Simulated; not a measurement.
Runs of the program on TiSe. The structure is cubic, space group Pm-3m (No. 221). Conventional cell: a = 3.204 Å, b = 3.204 Å, c = 3.204 Å, α = 90.00°, β = 90.00°, γ = 90.00°. Ti (site symmetry m-3m) is surrounded by 8 Se at 2.77 Å. Around Se (site symmetry m-3m) lie 8 Ti at 2.77 Å. The cell was built by a generator and needn't be a form met in nature.

```csv
task,level,potentials or basis,cell,gap on the mesh (eV),pressure (GPa),V0 of scaled cells (Å³/atom),relaxed volume (Å³/atom),B0 (GPa)
relaxation of cell and atoms,RPBE+D3(BJ),built-in PAW,relaxed,none,0.0,-,12.97,-
relaxation of cell and atoms,PBEsol+D3(BJ),built-in PAW,relaxed,none,0.0,-,15.01,-
relaxation of cell and atoms,BLYP+D3(BJ),built-in PAW,relaxed,none,0.0,-,(a),-
equation of state,PBE,built-in PAW soft_1,as given,-,-,16.43,-,116
equation of state,PBE,built-in PAW,as given,-,-,16.43,-,116
```

Alike in all rows: no spin polarisation; k mesh 8 × 8 × 8; cutoff (eV) 420; smearing fermi-dirac 0.05 eV.

Q: Estimate the missing entries.

A: (a) 15.57.

Caveats: the plane-wave basis is chosen anew once the cell has moved, so the energies of steps on either side of that aren't comparable (some runs); pairwise dispersion overbinds metals, which lowers pressure and volume (some runs); the PAW data sets come from PBE, with cores solved anew for the run's functional, which leaves a small shift of forces and pressure (some runs); the potentials were made for another functional, which shifts forces and pressure (some runs); the volume moved by over 15 % (some runs).

A k mesh can miss the band edges, and the runs leave out spin-orbit coupling on Se.

A gap of «none» marks a metal or a gap under the smearing width.

Not every run made on this cell is shown here.

Wall time of the runs with 2 atoms in the input: BLYP+D3(BJ) cell relaxation, 4.3 s on 2 threads; PBEsol+D3(BJ) cell relaxation, 7.2 s on 2 threads; RPBE+D3(BJ) cell relaxation, 7.3 s on 2 threads; PBE equation of state (2 runs), 7.5 to 16 s each on one thread. They ran on Intel Xeon at 2.3 GHz or Intel Xeon at 2.7 GHz. Each time covers all that its run computed. The hosts were shared with other jobs. The program was a development build.
